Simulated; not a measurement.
# LaTiO₃ (perovskite structure)

Level of theory: DFT, PBE, scalar-relativistic, collinear spin; plane waves to 420 eV with PAW datasets, Γ-centred 8×8×8 mesh, 0.05 eV Gaussian smearing; PAW files: the program's generated set soft_2.

```yaml
crystal:
  lattice:
    - [3.95356, 0.00000, 0.00000]
    - [0.00000, 3.95356, 0.00000]
    - [0.00000, 0.00000, 3.95356]
  atoms:
    - { symbol: La, position: [0.00000, 0.00000, 0.00000] }
    - { symbol: Ti, position: [0.50000, 0.50000, 0.50000] }
    - { symbol: O, position: [0.00000, 0.50000, 0.50000] }
    - { symbol: O, position: [0.50000, 0.50000, 0.00000] }
    - { symbol: O, position: [0.50000, 0.00000, 0.50000] }
```

The start was a prototype's sites filled with these elements; the Crystallography Open Database holds the compound in this structure. The ideal cubic cell shuts out tilts of the octahedra, which such structures often take.

The geometry is fixed. Moments are started on Ti in several ways. q is the propagation vector of an order in a doubled cell, in units of this cell's reciprocal vectors; doubled cells take an equivalent mesh or are counted from a ferromagnetic run in the same cell, unless said otherwise. Energies count from the first row, the state in which the cell was relaxed.

The starts:
- parallel, continued from the relaxation
- no spin polarisation
- antiparallel, q = (0, 0, 1/2)
- antiparallel, q = (0, 1/2, 1/2)
- antiparallel, q = (1/2, 1/2, 1/2)
- small parallel moments

(1) Which start ends lowest, and how far above it lies the solution without spin polarisation?

Answer:

(1) No start ends more than 0.5 meV/atom under the solution without spin polarisation, so no stable magnetic order is resolved.

```csv
start,largest typed moment (μB),ΔE (meV/atom),gap on the mesh (eV),P (GPa),final spin moments (μB)
"parallel, continued from the relaxation",0.05,0.0,metal,0.0,none
no spin polarisation,0.00,0.0,metal,0.0,none
"antiparallel, q = (0, 0, 1/2)",1.00,0.0,metal,0.0,none
"antiparallel, q = (0, 1/2, 1/2)",1.00,0.0,metal,0.0,none
"antiparallel, q = (1/2, 1/2, 1/2)",1.00,0.0,metal,0.0,none
small parallel moments,0.50,0.0,metal,0.0,none
```

The moments vanished in all starts.

The cell was relaxed in the state without moments.

Only orders that fit these small cells were tried.

Scalar-relativistic only: spin–orbit splittings of the heavy atoms' levels are missing.

Timing: 7 of the runs behind this (inputs of 5 to 10 atoms) took 1.3 to 31 s of wall time each (median 12 s), on 4 threads of AMD EPYC 7R43 (Zen 3). Launch command: `dft run input.yaml --threads 4 --pin off --max-ram 8192MiB --backend cpu --events-out ev --progress --plain --runs-dir out`. The hosts were shared, so the times are rough. The program was a development build.
